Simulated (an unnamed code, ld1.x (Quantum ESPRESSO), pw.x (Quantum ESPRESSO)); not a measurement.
From atom to crystal: PAW potential for Co (Z = 27)

* Element: Co (Z = 27)
* Generator: ld1.x (Quantum ESPRESSO) 7.5
* Type: PAW
* Functional: PBEsol
* Relativity: scalar-relativistic
* Frozen core: [Ne]
* Valence charge: 17
* Reference configuration: 3s2 3p6 3d7 4s0 4p0 (charge +2)
* Partial waves: 3s (bound): rcut 1.05, rcutus 1.15 bohr; 4s (bound, empty): rcut 1.05, rcutus 1.15 bohr; 3p (bound): rcut 1.25, rcutus 1.65 bohr; 4p (bound, empty): rcut 1.25, rcutus 1.65 bohr; 3d (bound): rcut 1.15, rcutus 1.35 bohr; 3d channel at -1.5 Ry: rcut 1.15, rcutus 1.35 bohr
* Local potential: all-electron potential smoothed inside 1.00 bohr (lloc = -1)
* Core correction: none
* Augmentation charge: PSQ, inside the norm-conserving radii

Atomic tests: largest excitation error: -28 meV (all-electron minus pseudo) for 3s1 3p6 3d7 4s2 4p0, out of 7 test configurations; lowest eigenvalue of the overlap operator: -0.05 (s channel); it is negative, so in a basis up to 400 Ry S is not positive definite; density cutoff estimated by the generator: 323 Ry.

Crystal test: diamond Co in pw.x 7.5, no spin, 9³ k-points, Fermi–Dirac smearing 0.01 Ry, cutoffs 120/900 Ry. The lattice is a test structure that the element need not adopt, and mesh and smearing are coarse. Spin polarisation and strong correlation are left out, which matters for this element.

pw.x input:

```
&control
  calculation='scf', prefix='x', pseudo_dir='./', outdir='./tmp', tstress=.true., disk_io='low'
/
&system
  ibrav=0, nat=2, ntyp=1, ecutwfc=120, ecutrho=900, nbnd=27,
  occupations='smearing', smearing='fd', degauss=0.01
/
&electrons
  conv_thr=1e-09, mixing_beta=0.4, electron_maxstep=70
/
ATOMIC_SPECIES
Co 1.0 Co.UPF
CELL_PARAMETERS angstrom
  0.00000000 2.42667012 2.42667012
  2.42667012 0.00000000 2.42667012
  2.42667012 2.42667012 0.00000000
ATOMIC_POSITIONS crystal
Co 0.0000 0.0000 0.0000
Co 0.2500 0.2500 0.2500
K_POINTS automatic
9 9 9 0 0 0
```

```bash
pw.x < Co.scf.in > Co.scf.out
```

How does the run end?

Failed (cdiaghg: S matrix not positive definite). The atomic test gives a lowest overlap eigenvalue of -0.05 in the s channel. The ghost test of this file was not conclusive. Its overlap operator is not positive definite. The log shows:

```
Message from routine setup:
     using ibrav=0 with symmetry is DISCOURAGED, use correct ibrav instead
     lattice parameter (alat)  =       6.4852  a.u.
     unit-cell volume          =     192.8674 (a.u.)^3
     number of electrons       =        34.00
     number of Kohn-Sham states=           27
     kinetic-energy cutoff     =     120.0000  Ry
     charge density cutoff     =     900.0000  Ry
     scf convergence threshold =      1.0E-09
     Exchange-correlation= SLA  PW   PSX  PSC
     number of k points=    35  Fermi-Dirac smearing, width (Ry)=  0.0100
     iteration #  1     ecut=   120.00 Ry     beta= 0.40
     total energy              =    -730.71393604 Ry
     estimated scf accuracy    <      60.03295694 Ry
     iteration #  2     ecut=   120.00 Ry     beta= 0.40
     total energy              =    -746.11726282 Ry
     estimated scf accuracy    <      16.05136067 Ry
     iteration #  3     ecut=   120.00 Ry     beta= 0.40
     total energy              =    -748.32700369 Ry
     estimated scf accuracy    <       0.07655768 Ry
     iteration #  4     ecut=   120.00 Ry     beta= 0.40
     total energy              =    -748.29792645 Ry
     estimated scf accuracy    <       0.05378097 Ry
     iteration #  5     ecut=   120.00 Ry     beta= 0.40
     Error in routine cdiaghg (102):
     S matrix not positive definite
```
